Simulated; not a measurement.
A free-standing 1T monolayer of ZrS₂, relaxed with r2SCAN: 5 runs in a PAW code, each a construction of maximally localised Wannier functions. In-plane lattice: a = 3.693 Å, b = 3.693 Å, γ = 120.0°; thickness between the outer nuclei 2.87 Å. Zr has 6 S at 2.57 Å; S has 3 Zr at 2.57 Å. Values at 0 K without nuclear motion; no magnetic order is allowed, and the phase may be a hypothetical one.

```xyz
3
Lattice="3.6927 0.0000 0.0000 -1.8464 3.1980 0.0000 0.0000 0.0000 30.4369" Properties=species:S:1:pos:R:3 pbc="T T F"
Zr    0.0000    0.0000    9.0000
S     0.0000    2.1320   10.4351
S     1.8464    1.0660    7.5649
```
Two periodic directions, a and b.

Windows count from the top of the filled bands; a dash means that no such window was set (without an outer window there is no disentanglement).

```csv
functional,SCF mesh,trial orbitals,functions,mesh,window (eV),frozen (eV),Ω total (Å²),Ω invariant (Å²),largest spread (Å²),least projectability,"interpolation miss of the model's filled bands (eV, to the nearest computed level)"
PBE,6×6×1,"S s, S p",8,12×12×1,–,–,14.72,12.66,1.89,0.73,0.003
PBE,6×6×1,S p,6,6×6×1,–,–,14.08,13.58,2.37,0.73,0.041
r2SCAN,6×6×1,"S s, S p",8,6×6×1,–,–,13.51,11.48,1.72,0.74,0.040
PBE+SOC,6×6×1,"S s, S p",16,6×6×1,–,–,27.95,23.77,1.78,0.73,–
```

Question: Estimate from these rows what the further settings give.

| functional | SCF mesh | trial orbitals | functions | mesh | window (eV) | frozen (eV) |
| --- | --- | --- | --- | --- | --- | --- |
| PBE | 6×6×1 | S s, S p | 8 | 6×6×1 | – | – |

Answer:
```csv
functional,SCF mesh,trial orbitals,functions,mesh,window (eV),frozen (eV),Ω total (Å²),Ω invariant (Å²),largest spread (Å²),least projectability,"interpolation miss of the model's filled bands (eV, to the nearest computed level)"
PBE,6×6×1,"S s, S p",8,6×6×1,–,–,13.98,11.89,1.78,0.73,0.045
```

For S s, S p with PBE the spread goes 13.98 Å² (6×6×1), 14.72 Å² (12×12×1): finite differences on a coarse mesh understate it.

Only the levels marked +SOC include spin-orbit coupling.

Time and hardware: 5 timed runs behind this (inputs of 3 atoms) took 3.5 to 23 s of wall time each (median 5.4 s), on 4 threads of Arm Neoverse V1. Launch command: `dft run input.yaml --threads 4 --pin off --max-ram 5529MiB --backend cpu --events-out ev --progress --plain --runs-dir out`. The hosts were shared with other jobs. The program was a development build.
